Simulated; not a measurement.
Relaxing sodium (A15)

Method: DFT, PBE, plane waves (420 eV) with PAW, scalar-relativistic.

k-point mesh 4×4×4, Fermi-Dirac smearing 0.1 eV, no spin polarisation. Cell and atoms relax.

Starting structure:

```yaml
crystal:
  lattice:
    - [6.70677, 0.00000, 0.00000]
    - [0.00000, 6.70677, 0.00000]
    - [0.00000, 0.00000, 6.70677]
  atoms:
    - { symbol: Na, position: [0.00000, 0.00000, 0.00000] }
    - { symbol: Na, position: [0.50000, 0.50000, 0.50000] }
    - { symbol: Na, position: [0.25000, 0.00000, 0.50000] }
    - { symbol: Na, position: [0.75000, 0.00000, 0.50000] }
    - { symbol: Na, position: [0.50000, 0.25000, 0.00000] }
    - { symbol: Na, position: [0.50000, 0.75000, 0.00000] }
    - { symbol: Na, position: [0.00000, 0.50000, 0.25000] }
    - { symbol: Na, position: [0.00000, 0.50000, 0.75000] }
```

Question: The pressure at the start is -0.1 GPa. By how much does the volume change?

Answer: From 37.71 to 37.27 Å³ per atom, -1.2 %. The final cell has a = 6.681 Å.

Question: How much energy does the relaxation gain?

Answer: 0.1 meV per atom.

Timing: the PBE relaxation behind this (8 atoms in its input) took 18 s on 2 threads (processor not recorded). The program was a development build.
